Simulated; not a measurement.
# SrAl4: the cost of one run

Method: DFT PBE with spin–orbit coupling, plane waves, PAW (the target; the first runs use scalar-relativistic PBE).

## 1. The system as given

It takes space group I4/mmm (No. 139, tetragonal). Conventional cell: a = 4.532 Å, b = 4.532 Å, c = 11.105 Å, α = 90.00°, β = 90.00°, γ = 90.00°. Around Sr (site symmetry 4/mmm) lie 16 Al at 3.47 to 3.58 Å. Al (site symmetry -4m2) is surrounded by 4 Al at 2.69 Å. Al (site symmetry 4mm) has 5 Al at 2.67 to 2.69 Å in its first shell of neighbours.

Coordinates:

```xyz
5
Lattice="-2.2660 2.2660 5.5525 2.2660 -2.2660 5.5525 2.2660 2.2660 -5.5525" Properties=species:S:1:pos:R:3 pbc="T T T"
Sr    0.0000    0.0000    0.0000
Al    0.0000    2.2660    2.7762
Al    2.2660    0.0000    2.7762
Al    0.0000    0.0000    4.2199
Al    0.0000    0.0000    6.8851
```

## 2. Relaxing cell and atoms (PBE, 6×6×6 mesh)

input.yaml

```yaml
crystal:
  lattice:
    - [-2.2660148321, 2.2660148321, 5.5524866745]
    - [2.2660148321, -2.2660148321, 5.5524866745]
    - [2.2660148321, 2.2660148321, -5.5524866745]
  atoms:
    - { symbol: Sr, position: [0.0, 0.0, 0.0] }
    - { symbol: Al, position: [0.75, 0.25, 0.5] }
    - { symbol: Al, position: [0.25, 0.75, 0.5] }
    - { symbol: Al, position: [0.38, 0.38, 0.0] }
    - { symbol: Al, position: [0.62, 0.62, 0.0] }
basis:
  ecutwfc: 420
  ecutrho_ratio: 4
kpoints:
  mp_grid: { grid: [6, 6, 6] }
hamiltonian:
  xc: pbe
scf:
  occupations: { method: gaussian, width: 0.05 }
output:
  forces: true
  stress: true
  eigenvalues: true
relax:
  f_tol: 0.03
  max_steps: 60
  cell: { stress_tol: 0.3 }
```

The run is started by

```sh
$ dft run input.yaml --threads 4 --pin off --max-ram 7168MiB --backend cpu --events-out ev --progress --plain --runs-dir out
```

**Question.** How long does this run take on 4 threads of Arm Neoverse V2, shared host, and how much memory does it need?

About 3.2 s, with a peak of 0.41 GiB.
